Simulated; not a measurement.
input.yaml

```yaml
crystal:
  lattice:
    - [3.5983744014, 0.0, 0.0]
    - [-1.7991872007, 3.116283644, 0.0]
    - [0.0, 0.0, 5.7624033709]
  atoms:
    - { symbol: Tb, position: [0.3333333333, 0.6666666667, 0.25], spin: 5.935, spin_axis: [0, 0, 1] }
    - { symbol: Tb, position: [0.6666666667, 0.3333333333, 0.75], spin: 5.935, spin_axis: [0, 0, 1] }
hamiltonian:
  xc: pbe
  pseudopotentials:
    kind: paw_fr
    paw:
      Tb: "pseudopotentials/Tb.paw"
basis:
  ecutwfc: 420
  fft_grid_basis: typed
kpoints:
  mp_grid: { grid: [10, 10, 6], shift: [0, 0, 0] }
magnetization:
  noncollinear: true
  spin_orbit: true
scf:
  occupations: { method: fermi_dirac, width: 0.05 }
```

Output

```
band count auto-derived: 60 (N_el = 38.0; filled up to band 38; 46 by the electrons, moments and atoms)
Engine: dft, aarch64-unknown-linux-gnu
Pseudopotentials: kind: paw_fr
Pseudopotential: Tb, paw_fr, valence charge 19, recommended cutoff 420 eV (normal) 
Functional definition: PBE
  parameter kappa = 0.804
  parameter beta = 0.06672455060314922
  exchange = pbe_x(kappa = kappa, mu = beta*pi^2/3)
  correlation = pbe_c(beta = beta)
Crystal: 2 atoms, lattice volume = 64.617 Å³
Basis set: ecut = 420 eV, 1243 PW (Γ)
Bands: 60, of which v1, the nominal top of the filled ones, is band 38 counted from 1 (37 counted from 0)
Symmetry: 12 space group operations + 12 with time reversal
Magnetic group: BNS 194.270 (UNI 1500), of the structure as read, at distance tolerance 4.0e-5 Å
k-points: 56 of 600 (time reversal used)
Projection manifold: j_resolved (fully-relativistic pseudo-atomic orbitals)
Non-local potential: Tb, projectors of the file, l = 0: 3, l = 1: 4, l = 2: 4, l = 3: 6
PAW form: soft (Blöchl's): semilocal exchange-correlation on the pseudo side does not see the compensation charge
PAW one-centre angular grid: Tb, 590 points (default); XC on 64 Gauss nodes
Initial density: superposition of atomic densities (chi_scale 0.1, normalization cell)
Starting moments: Σ|m| = 11.87 μB on 2 of 2 sites
Initial wavefunctions: pseudopotential atomic-orbital guess
Functional: x = pbe(κ = 0.804, μ = 0.2195149727645171), c = pbe(β = 0.06672455060314922)
SCF iter   1: F=—  HF=-19907.339632 eV  |F-HF|=—  |Δ(HF+E_count)|=         —  Δρ=3.94e-1  dr2=4.41e-1  dr2_m=2.30e1  ethr=3.10e-3  |M|=1.25e1 ∫|m|=1.25e1 μB  |m|>n=0.0e0 m-floor=0.0e0 τ_xc=0.0e0 mc-row=0.0e0  β_m=0.30  ⟨swp⟩=7.2  Hψ=17469  notcnv=0  defer=3
Mixer restart at iter 1: flushing history
spin=Noncollinear: Kerker preconditioning applied to the charge; magnetization (m_x, m_y, m_z) channels mix plain (no charge-response kernel on spin).
SCF iter   2: F=—  HF=-19908.201673 eV  |F-HF|=—  |Δ(HF+E_count)|=   8.62e-1  Δρ=2.92e-1  dr2=1.66e-1  dr2_m=1.26e1  ethr=1.16e-3  |M|=1.25e1 ∫|m|=1.25e1 μB  |m|>n=0.0e0 m-floor=0.0e0 τ_xc=4.3e-3 mc-row=0.0e0  β_m=0.65  ⟨swp⟩=3.0  Hψ=6454  notcnv=0  defer=70
SCF iter   3: F=—  HF=-19912.536033 eV  |F-HF|=—  |Δ(HF+E_count)|=    4.33e0  Δρ=3.68e-2  dr2=7.37e-1  dr2_m=1.31e-2  ethr=4.36e-4  |M|=1.23e1 ∫|m|=1.23e1 μB  |m|>n=0.0e0 m-floor=0.0e0 τ_xc=9.8e-3 mc-row=0.0e0  β_m=0.51  ⟨swp⟩=6.1  Hψ=9393  notcnv=0  defer=73
SCF iter   4: F=—  HF=-19910.066567 eV  |F-HF|=—  |Δ(HF+E_count)|=    2.47e0  Δρ=9.44e-3  dr2=7.42e-2  dr2_m=6.17e-3  ethr=4.36e-4  |M|=1.23e1 ∫|m|=1.23e1 μB  |m|>n=0.0e0 m-floor=0.0e0 τ_xc=9.4e-3 mc-row=0.0e0  β_m=0.76  ⟨swp⟩=5.0  Hψ=10160  notcnv=0  defer=106
...
SCF iter  20: F=-19909.523518 eV  HF=-19909.523518 eV  |F-HF|=6.53e-8  |Δ(HF+E_count)|=   1.54e-7  Δρ=1.19e-5  dr2=7.42e-8  dr2_m=1.72e-8  ethr=2.63e-10  |M|=1.19e1 ∫|m|=1.19e1 μB  |m|>n=0.0e0 m-floor=0.0e0 τ_xc=9.3e-3 mc-row=0.0e0  ⟨swp⟩=11.2  Hψ=13802  notcnv=0
SCF 1 converged in 20 iterations: F = -19909.523518 eV  dr2 = 7.42e-8
SCF converged after 20 iterations
Magnetization: |M| = 11.8957 μB,  M = (+0.0000, -0.0000, +11.8957) μB
Absolute magnetization: 11.8996 μB (∫|m|, with the PAW one-centre terms)
  site 0: m = (+0.0000, +0.0000, +5.8610) μB, |m| = 5.8610 μB  (R = 1.47 Å)
  site 1: m = (+0.0000, -0.0000, +5.8610) μB, |m| = 5.8610 μB  (R = 1.47 Å)
Free energy (F): -19909.523518 eV
Harris-Foulkes:  -19909.523518 eV  (|F-HF|=6.53e-8)
Internal energy: -19909.386529 eV  (E = F + TS)
E sigma→0 (E₀):  -19909.455023 eV
Entropy (-TS):   -0.136989 eV (-68.494 meV/atom)
Fermi energy:    12.224618 eV
--- Per-component energies (eV) ---
  E_band       = -40.985667
  E_kinetic    = 707.226059
  E_local      = -5695.010924  (includes V_loc(G=0)·N_el)
  E_nonlocal   = 1322.907998
  E_hartree    = 2297.609187
  E_xc         = -377.600331
  E_vxc        = -409.165826  (∫ρ·V_xc dr)
  E_paw        = -13450.957325  (= ΣΔE_a)
  E_vpaw       = -562.187006  (= ΣTr[D̂ρ^β])
  E_aug_tail   = -0.000010  (compensation charges beyond the density's cutoff)
  E_ewald      = -4713.561184
  E_smearing   = -0.136989  (= −TS)
  E_closure    = -0.000000  (closes the sum)
  Σ components = -19909.523518   (vs F -19909.523518, Δ=0.00e0)
--- Band table (eV; the first three rows and the last of 56) ---
  k-point 0: bands = ["-33.8398", "-33.7756", "-31.3042", "-31.2252", "-13.2081", "-13.0444", "-12.7531", "-12.3939", "-8.9140", "-8.7960", "-8.4574", "-8.1949", "-7.9847", "-7.4081", "-7.1061", "-6.9707", "7.2721", "7.7226", "7.9184", "7.9407", "7.9749", "7.9765", "7.9845", "8.0437", "8.2217", "8.2825", "8.4062", "8.4310", "8.4843", "8.5838", "8.7126", "8.7153", "10.0581", "10.5294", "12.0944", "12.1217", "12.1856", "12.2150", "12.2795", "12.3298", "12.7155", "12.7691", "12.7831", "12.8912", "12.9943", "13.0912", "13.1172", "13.1235", "13.3936", "13.8752", "14.0184", "14.1039", "14.1395", "14.5036", "14.6069", "14.7671", "14.8022", "14.8175", "15.1858", "15.2287"]
  k-point 1: bands = ["-33.8355", "-33.7799", "-31.2990", "-31.2306", "-13.1968", "-13.0551", "-12.7288", "-12.4178", "-8.9062", "-8.8040", "-8.4294", "-8.1472", "-8.0205", "-7.4666", "-7.0972", "-6.9799", "7.4685", "7.9192", "7.9260", "7.9384", "7.9753", "7.9765", "7.9874", "8.0383", "8.2274", "8.2805", "8.4100", "8.4322", "8.4882", "8.5713", "8.7142", "8.7185", "9.9529", "10.4290", "12.0785", "12.1288", "12.1398", "12.2300", "12.2840", "12.3280", "12.7076", "12.7499", "12.8003", "12.9132", "13.0052", "13.0982", "13.1184", "13.1212", "13.1817", "13.7948", "13.8424", "13.9632", "13.9882", "14.3614", "14.5087", "14.6008", "14.6801", "14.6840", "15.1198", "15.3518"]
  k-point 2: bands = ["-33.8238", "-33.7917", "-31.2846", "-31.2451", "-13.1663", "-13.0845", "-12.6627", "-12.4831", "-8.8848", "-8.8258", "-8.3503", "-8.1148", "-8.0135", "-7.6214", "-7.0726", "-7.0049", "7.9218", "7.9328", "7.9701", "7.9764", "7.9960", "8.0225", "8.0249", "8.2420", "8.2733", "8.4190", "8.4325", "8.4912", "8.5007", "8.5443", "8.7184", "8.7223", "9.5312", "10.0168", "12.0467", "12.0520", "12.1710", "12.2264", "12.2958", "12.3217", "12.6968", "12.7213", "12.8249", "12.9319", "12.9777", "13.0361", "13.1015", "13.1203", "13.1212", "13.5398", "13.6715", "13.7282", "13.8930", "14.0686", "14.2710", "14.2741", "14.4200", "14.5833", "14.8090", "14.9939"]
  k-point 55: bands = ["-33.7678", "-33.7678", "-31.2153", "-31.2153", "-13.3231", "-13.3113", "-12.6532", "-12.6494", "-9.2870", "-9.2557", "-8.4244", "-8.3814", "-7.9528", "-7.7896", "-7.5124", "-7.3654", "7.9314", "7.9423", "7.9462", "7.9484", "7.9706", "7.9810", "8.2059", "8.2176", "8.4177", "8.4319", "8.5792", "8.5801", "8.7473", "8.7502", "11.3365", "11.4189", "11.6656", "11.7228", "12.0678", "12.0979", "12.1445", "12.1831", "12.2271", "12.2320", "12.3018", "12.3066", "12.6093", "12.6345", "12.7126", "12.7371", "12.8149", "12.8951", "12.9118", "12.9195", "12.9886", "13.0387", "13.1536", "13.2005", "13.4565", "13.6500", "14.9470", "15.0981", "15.7780", "15.8944"]
```

The f occupation was not exhaustively searched.

The run behind this (2 atoms in its input) took 3.5 min (wall time) on 4 threads (processor not recorded). The program was a development build.
